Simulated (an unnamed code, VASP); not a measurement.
**Two plane-wave programs on In3Sb**

```xyz
4
Lattice="-3.0855 3.0855 3.0855 3.0855 -3.0855 3.0855 3.0855 3.0855 -3.0855" Properties=species:S:1:pos:R:3 pbc="T T T"
In    3.0855    0.0000    0.0000
In    0.0000    3.0855    0.0000
In    0.0000    0.0000    3.0855
Sb    0.0000    0.0000    0.0000
```

Alike in both runs: task relaxation of cell and atoms; functional PBE; k mesh 10 × 10 × 10; occupations gaussian, width 0.1 eV; no spin polarisation.

```csv
,VASP,unnamed code
version,VASP 6.6.1,unnamed code
potentials or method,"VASP PAW PBE potentials, release 64 (In_d, Sb)","scalar-relativistic, plane waves, PAW"
plane-wave cutoff (eV),600,420
valence electrons in the cell,44,54
```

The unnamed code gave:

```
gap on the k mesh at the Fermi level, each at its own relaxed structure (eV) : none
relaxed volume (Å³/atom)                                                     : 29.48
relaxed cell length with the largest relative difference (Å)                 : 5.351
```

Q: What did VASP give for the same quantities?

A: gap on the k mesh at the Fermi level, each at its own relaxed structure (eV): none; relaxed volume (Å³/atom): 29.47; relaxed cell length with the largest relative difference (Å): 5.350.

A gap of «none» marks a metal or a gap that the smearing closes. The two sets of potentials don't hold the same shells in valence.

The runs have no spin-orbit coupling, so splittings on Sb are missing.

Cost of the runs:

|  | VASP | unnamed code |
| --- | --- | --- |
| wall time | not given | 33 s |
| run on | 1 core | 1 thread |
| processor | AMD EPYC 9R45 (Zen 5) | Arm Neoverse V1 |
| launch command | `mpirun -np 1 vasp_std > vasp.out` | `dft run input.yaml --threads 1 --pin off --max-ram 2048MiB --backend cpu --events-out ev --progress --plain --runs-dir out` |

Each time is that of a single run on a host shared with other jobs, which can slow it. The unnamed code's time covers its whole relaxation, of 3 steps. The unnamed code was a development build.
